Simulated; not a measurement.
**Energy ranking of As2Se structures**

Theory: DFT PBE, scalar-relativistic, plane waves, PAW. All cells share a 420 eV cutoff and Γ-centred k meshes spaced at most about 0.3 Å⁻¹ (about 0.25 or finer for metals, 2π included). No spin polarisation.

Energies over the elements count from the elements' standard structures at the same level, with no fitted energy shifts.

All energies are static (0 K, no zero-point motion). Larger cells and other orderings weren't all tried, so the list isn't exhaustive. For metals, differences of a few meV/atom aren't resolved. No dispersion correction is applied, so the spacing and binding between layers, chains or molecules are poorly described (P-3m1 at 24.1 Å³/atom, Pmmn), and this can change margins and order among such cells. The reference forms of As and Se are held partly by dispersion forces, which this level lacks.

Invented guesses and database cells were relaxed alike, and ends that match in structure were merged. ΔE counts from the first row. Coordination counts Se atoms around As (those within 1.25 times the shortest such distance or 1.15 times the sum of covalent radii; a plus sign parts nearer from farther groups; the shortest distance is added where it is long for a bond; a slash parts the counts of unlike sites). The ends were matched against large subsets of the Crystallography Open Database and the Materials Project, so a missing match doesn't prove that a structure is unreported.

| # | reached from | type and space group | atoms | Å³/atom | coordination | ΔE (meV/atom) | gap on mesh (eV) | in databases |
| --- | --- | --- | --- | --- | --- | --- | --- | --- |
| 1 | a cell proposed by chemical analogy | P-3m1 (No. 164) | 9 | 24.1 | As 3 from 3.7 Å/3 from 4.9 Å/6 | 0 | 0.00 | no match |
| 2 | a cell proposed by chemical analogy | Pmmn (No. 59) | 6 | 30.2 | As 1 | 37 | 0.00 | no match |
| 3 | a Materials Project cell | I4_1/amd (No. 141) | 6 | 22.1 | As 2 | 134 | 0.00 | Materials Project |
| 4 | TeSe2 type (C2), changed on relaxing | C2/m (No. 12) | 3 | 22.1 | As 2+1 | 137 | 0.00 | no match |
| 5 | a cell proposed by chemical analogy | anti-cadmium iodide, P-3m1 (No. 164) | 3 | 21.3 | As 3 from 2.8 Å | 146 | 0.00 | no match |
| 6 | AgI2 type (P-4m2) | P-4m2 (No. 115) | 3 | 23.1 | As 2 | 344 | 0.00 | no match |
| 7 | MoSi2 (C11b) type (I4/mmm) | I4/mmm (No. 139) | 3 | 22.4 | As 1 | 427 | 0.00 | no match |
| 8 | AlB2 type (P6/mmm) | P6/mmm (No. 191) | 3 | 20.4 | As 6 from 3.1 Å | 485 | 0.00 | no match |
| 9 | ZrH2 type (I4/mmm) | I4/mmm (No. 139) | 3 | 23.8 | As 4 from 2.9 Å | 597 | 0.00 | no match |
| 10 | anti-rutile type (P4_2/mnm) | anti-rutile, P4_2/mnm (No. 136) | 6 | 24.9 | As 3 | 777 | 0.00 | no match |

The lowest: Space group P-3m1 (No. 164), trigonal, a = 3.786 Å, c = 17.473 Å. Around As on its first site lie 3 As at 2.55 Å; As on its second site is surrounded by 3 As at 2.55 Å; As on its third site has 3 Se at 2.63 Å and 3 Se at 2.81 Å; around Se on a site of symmetry 3m lie 3 As at 2.63 Å; Se on a site of symmetry -3m is surrounded by 6 As at 2.81 Å. Its energy over the elements is −0.06 eV/atom. A negative formation energy is needed for stability but isn't enough: competing phases decide. It is an invented cell; the lowest one relaxed from a database has space group I4_1/amd (No. 141) and lies 134 meV/atom higher.

```
As Se
1.0
     3.78571    0.00000    0.00000
    -1.89286    3.27852    0.00000
     0.00000    0.00000   17.47344
As Se
6 3
Cartesian
  0.0000 0.0000 11.2209
  1.8929 1.0928 9.9049
  0.0000 0.0000 6.2526
  0.0000 2.1857 7.5686
  1.8929 1.0928 15.7069
  0.0000 2.1857 1.7666
  0.0000 2.1857 14.2352
  1.8929 1.0928 3.2382
  0.0000 0.0000 0.0000
```

The second: Space group Pmmn (No. 59), orthorhombic, a = 3.755 Å, b = 9.821 Å, c = 4.921 Å. As is surrounded by 1 Se at 2.43 Å and 2 As at 2.54 Å; Se has 2 As at 2.43 Å. Counting Se atoms around As, the first has As 3 from 3.7 Å/3 from 4.9 Å/6 and the second has As 1. The first holds As–As nets (shortest 2.55 Å); the second holds As–As chains (shortest 2.54 Å). Cells relaxed within their symmetry can be saddle points. Some structure types and database cells were kept out of the candidates from the start, so a known form may be missing.
